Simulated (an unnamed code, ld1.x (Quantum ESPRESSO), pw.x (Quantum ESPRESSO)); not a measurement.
# Os (Z = 76): does the TM potential hold in the solid?

- Element: Os
- Generator: ld1.x (Quantum ESPRESSO) 7.5
- Type: norm-conserving Troullier–Martins (Kleinman–Bylander form)
- Functional: PBE
- Relativity: scalar-relativistic
- Frozen core: [Xe] 4f14
- Valence charge: 8
- Reference configuration: 5d6 6s1.75 6p0.25
- Partial waves: 6s (bound): rc 3.20 bohr; 6p (bound): rc 3.14 bohr; 5d (bound): rc 1.98 bohr
- Local potential: all-electron potential smoothed inside 2.94 bohr (lloc = -1)
- Core correction: a·sin(br)/r model core inside 1.25 bohr

Atomic tests: cutoffs needed: 35 Ry and 40 Ry (the cutoffs (Ry, on a coarse ladder) from which the occupation-weighted sum of valence levels, in a spherical-Bessel basis at the reference potential, stays within 10 and 1 mRy of its value at 400 Ry); ghost test: no extra level below or beside the all-electron valence levels (s, p, d, f tested) (spherical-Bessel basis up to 400 Ry, 20 bohr box); largest excitation error: -251 meV (all-electron minus pseudo) for 5d5 6s0 6p0, out of 7 test configurations.

Crystal test: fcc Os in pw.x 7.5, no spin, 15³ k-points, Fermi–Dirac smearing 0.01 Ry, cutoffs 50/200 Ry. The lattice is a test structure that the element need not adopt, and mesh and smearing are coarse.

pw.x input:

```
&control
  calculation='scf', prefix='x', pseudo_dir='./', outdir='./tmp', tstress=.true., disk_io='none'
/
&system
  ibrav=0, nat=1, ntyp=1, ecutwfc=50, ecutrho=200, nbnd=11,
  occupations='smearing', smearing='fd', degauss=0.01
/
&electrons
  conv_thr=1e-09, mixing_beta=0.4, electron_maxstep=70
/
ATOMIC_SPECIES
Os 1.0 Os.UPF
CELL_PARAMETERS angstrom
  0.00000000 1.92753083 1.92753083
  1.92753083 0.00000000 1.92753083
  1.92753083 1.92753083 0.00000000
ATOMIC_POSITIONS crystal
Os 0.0000 0.0000 0.0000
K_POINTS automatic
15 15 15 0 0 0
```

```bash
pw.x < Os.scf.in > Os.scf.out
```

Task: How does the run end?

Result: It converges; the pressure is 5.58 GPa against 0.41 GPa from all-electron LAPW. The largest radius (3.20 bohr) exceeds half the bond length (2.58 bohr), so the spheres overlap, which is one possible source of error among others. The log shows:

```
     using ibrav=0 with symmetry is DISCOURAGED, use correct ibrav instead
     lattice parameter (alat)  =       5.1513  a.u.
     unit-cell volume          =      96.6564 (a.u.)^3
     number of electrons       =         8.00
     number of Kohn-Sham states=           11
     kinetic-energy cutoff     =      50.0000  Ry
     charge density cutoff     =     200.0000  Ry
     scf convergence threshold =      1.0E-09
     Exchange-correlation= PBE
     number of k points=   120  Fermi-Dirac smearing, width (Ry)=  0.0100
     iteration #  1     ecut=    50.00 Ry     beta= 0.40
     total energy              =     -47.94058945 Ry
     estimated scf accuracy    <       0.04729640 Ry
     iteration #  2     ecut=    50.00 Ry     beta= 0.40
     total energy              =     -47.94270431 Ry
     estimated scf accuracy    <       0.00418971 Ry
     iteration #  3     ecut=    50.00 Ry     beta= 0.40
     total energy              =     -47.94348988 Ry
     estimated scf accuracy    <       0.00006007 Ry
     iteration #  4     ecut=    50.00 Ry     beta= 0.40
     total energy              =     -47.94349229 Ry
     estimated scf accuracy    <       0.00000159 Ry
     iteration #  5     ecut=    50.00 Ry     beta= 0.40
     total energy              =     -47.94349256 Ry
     estimated scf accuracy    <       0.00000007 Ry
     iteration #  6     ecut=    50.00 Ry     beta= 0.40
     the Fermi energy is    18.5739 ev
!    total energy              =     -47.94349257 Ry
     estimated scf accuracy    <          6.0E-10 Ry
     smearing contrib. (-TS)   =      -0.00327957 Ry
     The total energy is F=E-TS. E is the sum of the following terms:
     one-electron contribution =      17.05543742 Ry
     hartree contribution      =       0.99421361 Ry
     xc contribution           =     -25.71110755 Ry
     ewald contribution        =     -40.27875648 Ry
     convergence has been achieved in   6 iterations
          total   stress  (Ry/bohr**3)                   (kbar)     P=       55.77
     Message from routine punch:
     Nothing written, as per user request (disk_io='none')
```

One of the runs behind this took 1.5 s of wall time on one thread of Arm Neoverse V2. The machine was shared, so the time is rough.
